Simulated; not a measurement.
Theory: DFT PBE, scalar-relativistic, plane waves, PAW. All cells share a 420 eV cutoff and Γ-centred k meshes spaced at most about 0.3 Å⁻¹ (about 0.25 or finer for metals, 2π included). No spin polarisation.

These are static total energies at zero pressure.

Two relaxed structures of InAg4Cl3:

A.

```xyz
8
Lattice="3.0033 1.7339 6.8141 -3.0033 1.7339 6.8141 0.0000 -3.4679 6.8141" Properties=species:S:1:pos:R:3 pbc="T T T"
In    0.0000    0.0000   18.6970
Ag    1.6187   -0.9345    9.2013
Ag   -1.6187   -0.9345    9.2013
Ag    0.0000    1.8691    9.2013
Ag    0.0000    0.0000   13.7659
Cl    0.0000    0.0000    7.3104
Cl    0.0000    0.0000   11.2925
Cl    0.0000    0.0000    3.1139
```

B.

```xyz
8
Lattice="3.4863 0.0000 0.0000 0.0000 6.8084 0.0000 0.0000 0.0000 8.1762" Properties=species:S:1:pos:R:3 pbc="T T T"
In    1.7431    0.0000    4.0881
Ag    0.0000    5.4448    6.0655
Ag    0.0000    1.3636    2.1107
Ag    0.0000    1.3636    6.0655
Ag    0.0000    5.4448    2.1107
Cl    1.7431    3.4042    2.0931
Cl    1.7431    3.4042    6.0831
Cl    1.7431    0.0000    0.0000
```

Task: Which would you expect to be lower, and how large is the difference?

Result: A is lower, by 26 meV/atom. A has space group R3m (No. 160), 26.6 Å³/atom and a gap of 1.39 eV on its mesh; B has space group Pmmm (No. 47), 24.3 Å³/atom and no gap. Counting Cl atoms around Ag and In (those within 1.25 times the shortest such distance or 1.15 times the sum of covalent radii; a plus sign parts nearer from farther groups; the shortest distance is added where it is long for a bond; a slash parts the counts of unlike sites), A has In 3+6 from 3.5 Å, Ag 1/2+2 and B has In 6 from 3.9 Å, Ag 2+2. The lower one is the more open, so pressure narrows the difference. Both come from invented guesses. The lowest form computed isn't among them: it has space group R3m (No. 160), 30.6 Å³/atom and lies 75 meV/atom below the best shown.

For metals, differences of a few meV/atom aren't resolved. Kohn–Sham gaps at this level usually fall short of measured ones. Cells relaxed within their symmetry can be saddle points. Some types were kept out of the candidates beforehand, so the set may lack a known form.
